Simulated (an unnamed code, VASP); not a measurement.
## H2CO in VASP and in the unnamed code

```
O C H
1.0
     7.15309    0.00000    0.00000
     0.00000    7.15309    0.00000
     0.00000    0.00000    7.15309
O C H
6 6 12
Direct
  0.43987 0.27975 0.03571
  0.21540 0.40061 0.47031
  0.78154 0.51396 0.31776
  0.24189 0.86306 0.56429
  0.88205 0.00312 0.07930
  0.81778 0.21762 0.67817
  0.46764 0.22939 0.87720
  0.13676 0.37455 0.32280
  0.67803 0.38344 0.34930
  0.37006 0.75969 0.59858
  0.80052 0.85618 0.06831
  0.97406 0.21067 0.74166
  0.45483 0.32533 0.75581
  0.50746 0.08378 0.84392
  0.15035 0.47400 0.20554
  0.05222 0.24809 0.29667
  0.53871 0.40288 0.41583
  0.71688 0.23889 0.31299
  0.50725 0.77250 0.52475
  0.35726 0.64810 0.70649
  0.85914 0.73565 0.99128
  0.66209 0.83419 0.13440
  0.02644 0.31925 0.83888
  0.07131 0.09679 0.70609
```

Alike in both runs: functional r2SCAN; k mesh 1 × 1 × 1; occupations fermi-dirac, width 0.05 eV; no spin polarisation.

The unnamed code relaxed the structure, and its values are those at the end. VASP's run is a single point on that final structure, the one shown.

```csv
,VASP,unnamed code
version,VASP 6.6.1,unnamed code
potentials or method,"VASP PAW PBE potentials, release 64 (O, C, H)","scalar-relativistic, plane waves, PAW"
plane-wave cutoff (eV),520,500
valence electrons in the cell,72,72
```

```csv
,VASP,unnamed code,unnamed code less VASP
rms of the force components (eV/Å),0.239,0.093,-0.1462
```

One of these differences is far larger than is usual between the two programs; its cause wasn't traced. The functional is the same, so the differences come from potentials, cutoffs and numerics.

Caveats: the standard files for N, O and F lose accuracy on very short bonds; the PAW data sets were made with another functional, which shifts forces and pressure a little (VASP). r2SCAN opens gaps a little over a GGA but as a rule still falls short of measured ones.

Run times:

- unnamed code: 181 s of wall time on 1 thread of an Arm Neoverse V2, started by `dft run input.yaml --threads 1 --pin off --max-ram 3072MiB --backend cpu --events-out ev --progress --plain --runs-dir out`.

Each time is that of a single run on a host shared with other jobs, which can slow it. The unnamed code's time covers its whole relaxation, of 13 steps. The unnamed code was a development build. These times show the scale of the cost.
